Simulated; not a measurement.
Property card for BeZn2O3

Theory: DFT PBE, scalar-relativistic, plane waves, PAW.

Plane waves to 420 eV, a k mesh through Γ of 12×12×12 on the computed 6-atom cell and Gaussian smearing (0.02 eV); no spin polarisation.

The structure is relaxed at this level of theory with its symmetry kept, and needn't be the ground state of this composition.

```cif
data_structure
_symmetry_space_group_name_H-M 'P 1'
_symmetry_Int_Tables_number 1
_cell_length_a 6.3589
_cell_length_b 6.3589
_cell_length_c 6.3589
_cell_angle_alpha 152.612
_cell_angle_beta 152.612
_cell_angle_gamma 39.121
_cell_volume 54.32
loop_
_atom_site_label
_atom_site_type_symbol
_atom_site_fract_x
_atom_site_fract_y
_atom_site_fract_z
_atom_site_occupancy
Be1 Be 0.50000 0.50000 0.00000 1
Zn1 Zn 0.83601 0.83601 0.00000 1
Zn2 Zn 0.16399 0.16399 0.00000 1
O1 O 0.00000 0.00000 0.00000 1
O2 O 0.65110 0.65110 0.00000 1
O3 O 0.34890 0.34890 0.00000 1
```

| Property | Result |
| --- | --- |
| Space group | I4/mmm (No. 139) |
| Volume per atom | 9.05 Å³ |
| Formation energy from the elements' standard states (uncorrected) | -1.419 eV/atom |
| Kohn–Sham band gap | 1.57 eV |
| Orbital (Löwdin) character of the top 1 eV of the valence band | O 2p 80 %, Zn 3d 17 % |
| Orbital (Löwdin) character of the lowest 1 eV of the conduction band | Zn 4s 44 %, O 2s 27 %, O 2p 21 % |
| Bader charge by site (e) | Be (1 in the cell) 1.74, Zn (2 in the cell) 1.27, O (1 in the cell) -1.51, O (2 in the cell) -1.39 |

Another cell of BeZn2O3 relaxed alike, in Cmc2_1, lies 0.32 eV/atom lower, so this cell isn't the stable form at this level.

The cell was found from a structure generator's guess, not taken from experiment. Kohn–Sham gaps at this level usually fall short of measured ones. Löwdin shares on free-atom orbitals overweight diffuse shells in the empty bands.

Wall time of the runs, where recorded: PBE single point (6 atoms), 2.5 min; PBE cell relaxation (2 runs, 6 to 12 atoms), 1.9 to 5.1 min each. They ran on one thread of AMD EPYC 7R43 (Zen 3). Launch command: `dft run input.yaml --threads 1 --pin off --max-ram 2560MiB --backend cpu --events-out ev --progress --plain --runs-dir out`. Each time covers all that its run computed. The hosts were shared with other jobs. The program was a development build.
